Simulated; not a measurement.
The calculation used DFT PBE, scalar-relativistic, plane waves, PAW. Cutoff 420 eV, Γ-centred meshes of about 0.25 Å⁻¹ or finer for metals and 0.3 Å⁻¹ for insulators (2π included), Gaussian smearing. These runs have no spin polarisation.

These are static total energies at zero pressure.

Compare these two cells of Ti2As2S, each relaxed at this level.

A.

```
Ti As S
1.0
     3.49663    0.00000    0.00000
    -1.74832    3.02817    0.00000
     0.00000    0.00000   18.31872
Ti As S
4 4 2
Cartesian
  0.0000 2.0188 12.1573
  1.7483 1.0094 6.1614
  1.7483 1.0094 2.9979
  0.0000 2.0188 15.3208
  1.7483 1.0094 10.6556
  0.0000 2.0188 7.6631
  0.0000 2.0188 1.4962
  1.7483 1.0094 16.8225
  0.0000 0.0000 4.5797
  0.0000 0.0000 13.7390
```

B.

```
Ti As S
1.0
     3.55072    0.00000    0.00000
    -1.77536    3.07501    0.00000
     0.00000    0.00000    8.35929
Ti As S
2 2 1
Cartesian
  0.0000 2.0500 6.9463
  1.7754 1.0250 1.4130
  0.0000 0.0000 2.9721
  0.0000 0.0000 5.3872
  0.0000 0.0000 0.0000
```

Question: Which form is favoured at zero pressure, and by what margin per atom?

Answer: B is lower, by 51 meV/atom. A has space group P6_3/mmc (No. 194), 19.4 Å³/atom and no gap on its mesh; B has space group P-3m1 (No. 164), 18.3 Å³/atom and no gap. B holds As–As pairs (shortest 2.42 Å); in A the shortest As–As distance is 3.50 Å. In A, around Ti lie 3 As at 2.52 Å and 3 S at 2.56 Å; As is surrounded by 3 Ti at 2.52 Å; S is surrounded by 6 Ti at 2.56 Å. In B, Ti has 3 S at 2.49 Å and 3 As at 2.58 Å; As has 1 As at 2.42 Å, 3 Ti at 2.58 Å and 1 S at 2.97 Å; S is surrounded by 6 Ti at 2.49 Å and 2 As at 2.97 Å. Both come from trial cells of a structure search.

No dispersion correction is applied, so the spacing and binding between layers, chains or molecules are poorly described (P6_3/mmc), and this can change margins and order among such cells. With atoms moved at random, B came back. A had no clear such test and can be a saddle point.

Wall-clock times, where recorded: PBE cell relaxation (2 runs, 5 to 10 atoms), 2.3 to 5.3 min each on one thread; PBE phonon run, 8.3 min on 3 threads. They ran on Intel Xeon at 2.5 GHz (Skylake/Cascade Lake). Launch command of the longest: `dft run input.yaml --threads 3 --pin off --max-ram 7680MiB --backend cpu --events-out ev --progress --plain --runs-dir out`. Each time covers all that its run computed. The hosts were shared, and the program was a development build.
